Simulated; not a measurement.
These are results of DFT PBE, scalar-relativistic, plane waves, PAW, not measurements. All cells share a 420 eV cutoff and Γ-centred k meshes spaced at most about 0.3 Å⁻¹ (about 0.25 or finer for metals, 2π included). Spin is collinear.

All energies are static (0 K, no zero-point motion).

Compare these two cells of InCo3N4, each relaxed at this level.

A. (parallel moments up to 0.8 μB)

```xyz
8
Lattice="5.1000 0.0000 0.0000 0.0000 5.1000 0.0000 0.0000 0.0000 4.6797" Properties=species:S:1:pos:R:3 pbc="T T T"
In    0.0000    0.0000    0.0000
Co    2.5500    0.0000    0.0000
Co    0.0000    2.5500    0.0000
Co    2.5500    2.5500    0.0000
N     0.0000    2.5500    1.7613
N     2.5500    0.0000    2.9183
N     0.0000    2.5500    2.9183
N     2.5500    0.0000    1.7613
```

B. (parallel moments up to 0.6 μB, small opposite ones on other atoms)

```xyz
8
Lattice="3.0262 0.0000 0.0000 0.0000 3.0262 0.0000 0.0000 0.0000 8.4130" Properties=species:S:1:pos:R:3 pbc="T T T"
In    0.0000    0.0000    0.0000
Co    1.5131    1.5131    6.0074
Co    1.5131    1.5131    2.4056
Co    0.0000    0.0000    4.2065
N     0.0000    0.0000    2.2914
N     1.5131    1.5131    0.0000
N     0.0000    0.0000    6.1217
N     1.5131    1.5131    4.2065
```

Question: Which would you expect to be lower, and how large is the difference?

Answer: A is lower, by 254 meV/atom. A has space group P4/mmm (No. 123), 15.2 Å³/atom and no gap on its mesh; B has In and Co ordered on rock salt sites, space group P4/mmm (No. 123), 9.6 Å³/atom and no gap. Counting N atoms around Co and In (those within 1.25 times the shortest such distance or 1.15 times the sum of covalent radii; a plus sign parts nearer from farther groups; the shortest distance is added where it is long for a bond; a slash parts the counts of unlike sites), A has In 8 from 3.1 Å, Co 2/8 from 3.1 Å and B has In 6, Co 1+4/2+4. A holds N–N pairs (shortest 1.16 Å); in B the shortest N–N distance is 2.87 Å. The lower one is the more open, so pressure narrows the difference. Even the lower one lies +0.38 eV/atom against the reference forms of the elements (uncorrected), so neither is stable at this level. In A, around In lie 4 Co at 2.55 Å; Co on a site of symmetry mmm has 2 N at 1.76 Å, 2 Co at 2.55 Å and 2 In at 2.55 Å; N has 1 N at 1.16 Å and 1 Co at 1.76 Å; 1 more site not described. In B, In has 4 N at 2.14 Å and 2 N at 2.29 Å; around Co on a site of symmetry 4mm lie 1 N at 1.80 Å, 4 N at 2.14 Å and 1 N at 2.41 Å; around N on a site of symmetry 4mm lie 1 Co at 1.92 Å, 4 Co at 2.14 Å and 1 In at 2.29 Å; 3 more sites not described. Both come from invented guesses.

Another magnetic order may lie lower. Cells relaxed within their symmetry can be saddle points.
